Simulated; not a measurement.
A plane-wave DFT run (scalar-relativistic PAW potentials unless the input names others): input and command.

```yaml
crystal:
  lattice:
    - [-3.8271359167, 3.8271359167, 3.8271359167]
    - [3.8271359167, -3.8271359167, 3.8271359167]
    - [3.8271359167, 3.8271359167, -3.8271359167]
  atoms:
    - { symbol: Ba, position: [0.0, 0.0, 0.0] }
    - { symbol: In, position: [0.5, 0.5, 0.5] }
    - { symbol: In, position: [0.5, 0.0, 0.0] }
    - { symbol: In, position: [0.0, 0.0, 0.5] }
    - { symbol: In, position: [0.0, 0.5, 0.0] }
basis:
  ecutwfc: 420
kpoints:
  mp_grid: { grid: [8, 8, 8] }
hamiltonian:
  xc: lda
scf:
  occupations: { method: gaussian, width: 0.1 }
  convergence: { dr2_threshold: 1.0e-08 }
output:
  forces: true
  eigenvalues: true
  stress: true
```

```bash
dft run input.yaml --threads 1 --pin off --max-ram 2560MiB --backend cpu --events-out ev --progress --plain --runs-dir out
```

Abridged log:
```
Warning: output.stress: scf.convergence.dr2_threshold = 1e-8 eV is looser than the 5e-10 eV advised for a printed stress (1e-10 eV for each atom of the cell: 5). ...
Pseudopotentials: kind: paw
Pseudopotential: Ba, paw, valence charge 10, recommended cutoff 420 eV (normal)
Pseudopotential: In, paw, valence charge 13, recommended cutoff 420 eV (normal)
Functional definition: SPW92
Crystal: 5 atoms, lattice volume = 224.224 Å³
Basis set: ecut = 420 eV, 4321 PW (Γ)
Bands: 38, of which v1, the nominal top of the filled ones, is band 31 counted from 1 (30 counted from 0)
Symmetry: 48 space group operations
Space group: Im-3m (ITA 229), of the structure as read, at distance tolerance 6.1e-5 Å
k-points: 29 of 512
Initial density: superposition of atomic densities (neutral atoms: chi_scale 0, normalization atom), corrected by the library's trained network
Initial wavefunctions: pseudopotential atomic-orbital guess
Functional: x = slater, c = lda
SCF iter   1: F=—  HF=-27605.343188 eV  |F-HF|=—  |Δ(HF+E_count)|=         —  Δρ=5.19e-3  dr2=9.36e-2  ethr=1.77e-3  ⟨swp⟩=9.1  Hψ=5856  notcnv=0
SCF iter   2: F=—  HF=-27605.328815 eV  |F-HF|=—  |Δ(HF+E_count)|=   1.44e-2  Δρ=3.87e-3  dr2=3.53e-2  ethr=1.51e-4  ⟨swp⟩=2.1  Hψ=2382  notcnv=0  defer=25
SCF iter   3: F=—  HF=-27605.317527 eV  |F-HF|=—  |Δ(HF+E_count)|=   1.13e-2  Δρ=1.38e-3  dr2=1.19e-2  ethr=5.69e-5  ⟨swp⟩=2.0  Hψ=1860  notcnv=0  defer=25
SCF iter   4: F=—  HF=-27605.314879 eV  |F-HF|=—  |Δ(HF+E_count)|=   2.65e-3  Δρ=5.56e-4  dr2=2.40e-3  ethr=1.92e-5  ⟨swp⟩=2.2  Hψ=1442  notcnv=0  defer=25
SCF iter   5: F=—  HF=-27605.314330 eV  |F-HF|=—  |Δ(HF+E_count)|=   5.49e-4  Δρ=1.52e-4  dr2=8.27e-5  ethr=3.87e-6  ⟨swp⟩=2.0  Hψ=1378  notcnv=0  defer=25
SCF iter   6: F=—  HF=-27605.314322 eV  |F-HF|=—  |Δ(HF+E_count)|=   8.40e-6  Δρ=3.07e-5  dr2=5.67e-6  ethr=1.33e-7  ⟨swp⟩=2.6  Hψ=1699  notcnv=0  defer=25
SCF iter   7: F=—  HF=-27605.314260 eV  |F-HF|=—  |Δ(HF+E_count)|=   6.19e-5  Δρ=5.89e-6  dr2=1.64e-7  ethr=9.14e-9  ⟨swp⟩=2.0  Hψ=1680  notcnv=0  defer=25
SCF iter   8: F=-27605.314260 eV  HF=-27605.314260 eV  |F-HF|=1.15e-9  |Δ(HF+E_count)|=   2.06e-8  Δρ=1.17e-6  dr2=3.78e-9  ethr=1.61e-11  ⟨swp⟩=9.1  Hψ=6188  notcnv=0
SCF 1 converged in 8 iterations: F = -27605.314260 eV  dr2 = 3.78e-9
SCF converged after 8 iterations
Free energy (F): -27605.314260 eV
Harris-Foulkes:  -27605.314260 eV  (|F-HF|=1.15e-9)
Internal energy: -27605.266629 eV  (E = F + TS)
E sigma→0 (E₀):  -27605.290444 eV
Entropy (-TS):   -0.047631 eV (-9.526 meV/atom)
Fermi energy:    4.876165 eV
--- Forces (eV/Å), atoms counted from 1 ---
  atom   1  Ba     0.00000000     0.00000000     0.00000000
  atom   2  In     0.00000000     0.00000000     0.00000000
  atom   3  In     0.00000000     0.00000000     0.00000000
  atom   4  In     0.00000000     0.00000000     0.00000000
  atom   5  In     0.00000000     0.00000000     0.00000000
--- Stress (GPa, compression-positive) ---
       -1.982426       0.000000       0.000000
        0.000000      -1.982426       0.000000
        0.000000       0.000000      -1.982426
  P = ⅓ Tr σ = -1.9824 GPa (-19.824 kbar)
```

Apart from outputs, empty bands and the relaxation, which only the reference makes, the input differs from a reference run on usual settings in scf.convergence.dr2_threshold: not typed → 1e-08; hamiltonian.xc: "pbe" → "lda". The reference, at the same geometry, ended its own course with pressure 0.04 GPa, largest force 0.000 eV/Å, no gap on the mesh. This run converged in 8 SCF iterations with a total energy on another zero, pressure -1.98 GPa, largest force 0.000 eV/Å, no gap on the mesh.

The run took 32 s on 1 thread of Intel(R) Xeon(R) Platinum 8259CL CPU @ 2.50GHz (Skylake/Cascade Lake), with other jobs on the host, peak memory 0.56 GiB.